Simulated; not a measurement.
The elements of this relaxed trial crystal are hidden behind letters.

```
lattice vectors (Å)
  -3.7380    3.7380    3.7380
   3.7380   -3.7380    3.7380
   3.7380    3.7380   -3.7380
fractional positions
X 0.0000 0.0000 0.0000
Z 0.0000 0.5000 0.5000
Z 0.5000 0.5000 0.0000
Z 0.5000 0.0000 0.5000
Z 0.0000 0.0000 0.5000
Z 0.0000 0.5000 0.0000
Z 0.5000 0.0000 0.0000
Z 0.5000 0.5000 0.5000
```

The calculation used DFT PBE, scalar-relativistic, plane waves, PAW. The final run on the 8-atom cell used 420 eV, a Γ-centred 6×6×6 mesh, 0.10 eV smearing and no spin polarisation.

- Space group: Im-3m (No. 229)
- Conventional cell: a = 7.476 Å
- Volume per atom: 26.11 Å³
- Density: 6.83 g/cm³
- Energy over the elements: +0.21 eV/atom
- Gap on the 6×6×6 mesh of the 8-atom cell: 0 eV (a metal)

Energies are uncorrected and count from the elements' standard states at the same level.

Question: X is a p-block element of period 3 and Z is a p-block element of period 5. Which elements are they?

Answer: X = Si, Z = Sn, so the formula is SiSn7. Density times volume gives a mean mass of 6.83 × 26.11/1.6605 = 107.4 u per atom, and this set has 107.4 u. Around Si lie 8 Sn at 3.24 Å and 6 Sn at 3.74 Å; around Sn on a site of symmetry 4/mmm lie 8 Sn at 3.24 Å, 2 Si at 3.74 Å and 4 Sn at 3.74 Å; Sn on a site of symmetry -3m has 2 Si at 3.24 Å, 6 Sn at 3.24 Å and 6 Sn at 3.74 Å. Other sets within the hints have nearly the same mass, so mass alone doesn't settle it; this one was computed.

Symmetry constrained the relaxation, so the result can be a saddle point. Another cell of the same search, in P-43m, lies 145 meV/atom lower, so this cell isn't the stable form at this level.

Cost: 3 of the runs behind this (PBE cell relaxation; inputs of 8 atoms) needed 12 s to 2 min of wall time each, on one thread of Intel Xeon Platinum 8259CL (Skylake/Cascade Lake). Launch command: `dft run input.yaml --threads 1 --pin off --max-ram 2560MiB --backend cpu --events-out ev --progress --plain --runs-dir out`. The hosts were shared, and the program was a development build.
